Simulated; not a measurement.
**Structure optimisation: iron, dhcp**

Theory: DFT, revPBE, plane waves (420 eV) with PAW, scalar-relativistic. The PAW files were generated under PBE, with cores re-solved for the functional.

k-point mesh 14×14×4, Fermi-Dirac smearing 0.05 eV, starting moments 2.50 ×4 μB. Cell and atoms relax.

Starting structure:

```
Fe
1.0
     2.55376    0.00000    0.00000
    -1.27688    2.21162    0.00000
     0.00000    0.00000    8.34057
Fe
4
Cartesian
  0.0000 0.0000 0.0000
  0.0000 0.0000 4.1703
  0.0000 1.4744 2.0851
  1.2769 0.7372 6.2554
```

**Question.** What cell does the relaxation end in?

**Answer.** P6_3/mmc (spin ignored) with a = 2.547 Å, c = 8.744 Å (c/a = 3.433); 12.28 Å³ per atom against 11.78 at the start (4.3 %).

**Question.** How much energy does the relaxation gain?

**Answer.** 18.0 meV per atom.

Path of the relaxation (the plane waves are chosen anew near the end, which can shift the energy a little):

```json
{"step": "0", "E − E(final) (meV/atom)": "18.03", "V (Å³/atom)": "11.777", "P (GPa)": "7.41", "max force (eV/Å)": "0.000"}
{"step": "1", "E − E(final) (meV/atom)": "6.92", "V (Å³/atom)": "12.084", "P (GPa)": "2.88", "max force (eV/Å)": "0.000"}
{"step": "2", "E − E(final) (meV/atom)": "2.31", "V (Å³/atom)": "12.325", "P (GPa)": "-0.25", "max force (eV/Å)": "0.000"}
{"step": "3", "E − E(final) (meV/atom)": "0.76", "V (Å³/atom)": "12.327", "P (GPa)": "-0.59", "max force (eV/Å)": "0.000"}
{"step": "4", "E − E(final) (meV/atom)": "0.55", "V (Å³/atom)": "12.281", "P (GPa)": "-0.04", "max force (eV/Å)": "0.000"}
{"step": "5", "E − E(final) (meV/atom)": "0.01", "V (Å³/atom)": "12.281", "P (GPa)": "0.04", "max force (eV/Å)": "0.000"}
{"step": "6", "E − E(final) (meV/atom)": "0.00", "V (Å³/atom)": "12.284", "P (GPa)": "0.01", "max force (eV/Å)": "0.000"}
{"step": "7", "E − E(final) (meV/atom)": "0.00", "V (Å³/atom)": "12.284", "P (GPa)": "0.01", "max force (eV/Å)": "0.000"}
```

**Question.** Which magnetic state does it end in?

**Answer.** ferromagnetic, net 2.58 μB per atom; moments 2.63 ×2, 2.62 ×2 μB.

Cost: the revPBE relaxation behind this (4 atoms in its input) needed 38 s of wall time on 2 threads (processor not recorded). The program was a development build.
